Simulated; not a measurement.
Computed with DFT PBE, scalar-relativistic, plane waves, PAW. Settings: cutoff 420 eV, Γ-centred meshes spaced at most about 0.3 Å⁻¹, and about 0.25 Å⁻¹ or finer for metals (2π included), Gaussian smearing. Collinear spin in cells that started with moments and kept them past the coarse steps, no spin elsewhere.

These are static total energies at zero pressure. All come from trial cells, and lower structures may exist.

**Question.** Which of these relaxed structures of ZrVSe2 is the lowest in energy?
A. Space group P4/mmm (No. 123), tetragonal, a = 4.603 Å, c = 3.286 Å. Zr is surrounded by 8 Se at 2.83 Å, 4 V at 3.25 Å and 2 Zr at 3.29 Å; V has 8 Se at 2.83 Å, 4 Zr at 3.25 Å and 2 V at 3.29 Å; Se has 4 V at 2.83 Å, 4 Zr at 2.83 Å and 6 Se at 3.25–3.29 Å.
B. Space group P4/mmm (No. 123), tetragonal, a = 4.827 Å, c = 3.327 Å. Zr has 8 Se at 2.93 Å and 2 Zr at 3.33 Å; around V lie 4 Se at 2.41 Å; Se is surrounded by 2 V at 2.41 Å and 4 Zr at 2.93 Å.
C. Space group Imm2 (No. 44), orthorhombic, a = 3.525 Å, b = 6.953 Å, c = 6.001 Å. Around Zr lie 6 Se at 2.66–2.68 Å, 6 V at 3.40–3.56 Å and 2 Zr at 3.52 Å; V has 6 Se at 2.65–2.66 Å, 6 Zr at 3.40–3.56 Å and 2 V at 3.52 Å; Se has 3 V at 2.65–2.66 Å and 3 Zr at 2.66–2.68 Å.
D. Space group P4/mmm (No. 123), tetragonal, a = 3.836 Å, c = 5.404 Å. Around Zr lie 6 Se at 2.70–2.71 Å; V is surrounded by 6 Se at 2.70–2.71 Å; Se on its first site is surrounded by 2 V at 2.70 Å and 4 Zr at 2.71 Å; Se on its second site has 2 Zr at 2.70 Å and 4 V at 2.71 Å.

**Answer.** C. It has Zr and V ordered on tungsten carbide sites, space group Imm2 (No. 44); the next, D, with Zr and V ordered on rock salt sites, space group P4/mmm (No. 123), lies 173 meV/atom higher. Largest moments: C 1.2 μB, D 2.5 μB, A 1.7 μB, B 1.2 μB. Counting Se atoms around V and Zr (those within 1.25 times the shortest such distance or 1.15 times the sum of covalent radii), the lowest and the next both have Zr 6, V 6.

The k mesh leaves some 4 meV/atom of noise in the energy of each metallic cell. No Hubbard U is applied to the 3d shell of V. The magnetic state reached may not be the lowest. Cells relaxed within their symmetry can be saddle points. The Imm2 cell of ZrVSe2 came from shaking the P4/mmm one. Some types were kept out of the candidates beforehand, so the set may lack a known form.

Time and hardware: 4 of the runs behind this (PBE cell relaxation; inputs of 4 atoms) took 99 s to 11 min of wall time each, on one thread of AMD EPYC 9R45 (Zen 5). Launch command: `dft run input.yaml --threads 1 --pin off --max-ram 2560MiB --backend cpu --events-out ev --progress --plain --runs-dir out`. The hosts were shared, so the times are rough. The program was a development build.
